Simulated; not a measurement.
# RbLuS2: the cost of one run

Program: an electronic-structure code. Level of theory: DFT PBE, plane waves, PAW, scalar-relativistic, no spin polarisation. These are calculated values, not measurements.

## (1) Starting point

The cell holds 4 atoms (LuRbS2): a = 4.255 Å, b = 4.255 Å, c = 7.599 Å, α = 106.26°, β = 106.26°, γ = 60.00°.

As a file:

```
CELL_PARAMETERS angstrom
2.12771 3.68530 0.00000
-2.12771 3.68530 0.00000
0.00000 -2.45686 7.19063
ATOMIC_POSITIONS crystal
Lu 0.00000 0.00000 0.00000
S 0.25716 0.25716 0.77148
S 0.74284 0.74284 0.22852
Rb 0.50000 0.50000 0.50000
```

## (2) Molecular dynamics

input.yaml reads:

```yaml
crystal:
  lattice:
    - [2.12770682, 3.68529631, -7.7e-07]
    - [-2.12770682, 3.68529631, -7.7e-07]
    - [0.0, -2.45686271, 7.19062551]
  atoms:
    - { symbol: Lu, position: [0.0, 0.0, 0.0] }
    - { symbol: S, position: [0.25716, 0.25716, 0.77148] }
    - { symbol: S, position: [0.74284, 0.74284, 0.22852] }
    - { symbol: Rb, position: [0.5, 0.5, 0.5] }
kpoints:
  mp_grid: { grid: [4, 4, 2] }
magnetization:
  spin_polarized: false
scf:
  occupations: { method: gaussian, width: 0.1 }
hamiltonian:
  pseudopotentials: { kind: paw }
  xc: pbe
basis:
  ecutwfc: 420
md:
  timestep: 0.5
  n_steps: 30
  ensemble: nvt_langevin
  temperature: 900.0
  initial_velocities: maxwell_boltzmann
  seed: 490932
```

The run is started by

```bash
$ dft run input.yaml --threads 2 --pin off --max-ram 2560MiB --backend cpu --events-out ev --progress --plain --runs-dir out
```

Q: Estimate wall time and peak memory on 2 threads of Intel Xeon Platinum 8488C (Sapphire Rapids), shared host.

About 38 s, with a peak of 0.47 GiB.
